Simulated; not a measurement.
Computed with DFT PBE, scalar-relativistic, plane waves, PAW. All cells share a 420 eV cutoff and Γ-centred k meshes spaced at most about 0.3 Å⁻¹ (2π included). No spin polarisation.

All energies are static (0 K, no zero-point motion).

**Question.** Order these relaxed structures of BeCd2S3 by energy, lowest first, with the energy over the lowest of them.
A.

Space group Imm2 (No. 44). a = 3.869 Å, b = 11.762 Å, c = 5.672 Å, α = 90.00°, β = 90.00°, γ = 90.00°
| atom | site | symmetry | x | y | z |
| --- | --- | --- | --- | --- | --- |
| Be | 2a | mm2 | 0.0000 | 0.0000 | 0.9901 |
| Cd | 4d | m.. | 0.5000 | 0.1594 | 0.4930 |
| S | 2b | mm2 | 0.5000 | 0.0000 | 0.1880 |
| S | 4d | m.. | 0.5000 | 0.3519 | 0.2830 |

B.

Space group P3m1 (No. 156). a = 3.924 Å, b = 3.924 Å, c = 9.877 Å, α = 90.00°, β = 90.00°, γ = 120.00°
```csv
atom,site,symmetry,x,y,z
Be,1a,3m.,0.0000,0.0000,0.0058
Cd,1c,3m.,0.6667,0.3333,0.6890
Cd,1b,3m.,0.3333,0.6667,0.3233
S,1b,3m.,0.3333,0.6667,0.5774
S,1a,3m.,0.0000,0.0000,0.2143
S,1c,3m.,0.6667,0.3333,0.9453
```

C.

Space group I-4m2 (No. 119). a = 3.860 Å, b = 3.860 Å, c = 17.422 Å, α = 90.00°, β = 90.00°, γ = 90.00°
```
atom  site  symmetry       x       y       z
  Be    2a      -4m2  0.0000  0.0000  0.0000
  Cd    4e      2mm. 0.5000  0.5000  0.1562
   S    4f      2mm. 0.5000  0.0000  0.4386
   S    2c      -4m2  0.0000  0.5000  0.2500
```

D.

Space group Cc (No. 9). a = 6.762 Å, b = 11.931 Å, c = 6.680 Å, α = 90.00°, β = 107.89°, γ = 90.00°
| atom | site | symmetry | x | y | z |
| --- | --- | --- | --- | --- | --- |
| Be | 4a | 1 | 0.5037 | 0.4244 | 0.5063 |
| Cd | 4a | 1 | 0.5048 | 0.0858 | 0.5017 |
| Cd | 4a | 1 | 0.9968 | 0.2398 | 0.5006 |
| S | 4a | 1 | 0.8323 | 0.4147 | 0.6033 |
| S | 4a | 1 | 0.9003 | 0.0609 | 0.6613 |
| S | 4a | 1 | 0.3871 | 0.2756 | 0.6020 |

**Answer.** D (0 meV/atom), A (13 meV/atom), C (48 meV/atom), B (94 meV/atom). Counting S atoms around Be and Cd (those within 1.25 times the shortest such distance or 1.15 times the sum of covalent radii; a plus sign parts nearer from farther groups): D has Be 4, Cd 4; A has Be 4, Cd 4; C has Be 4, Cd 4; B has Be 1+3, Cd 4. All come from invented guesses. The lowest form computed isn't among them: it has Be and Cd ordered on wurtzite sites, space group Cmc2_1 (No. 36), 21.4 Å³/atom and lies 16 meV/atom below the best shown.

Cells relaxed within their symmetry can be saddle points. Some types were kept out of the candidates beforehand, so the set may lack a known form.
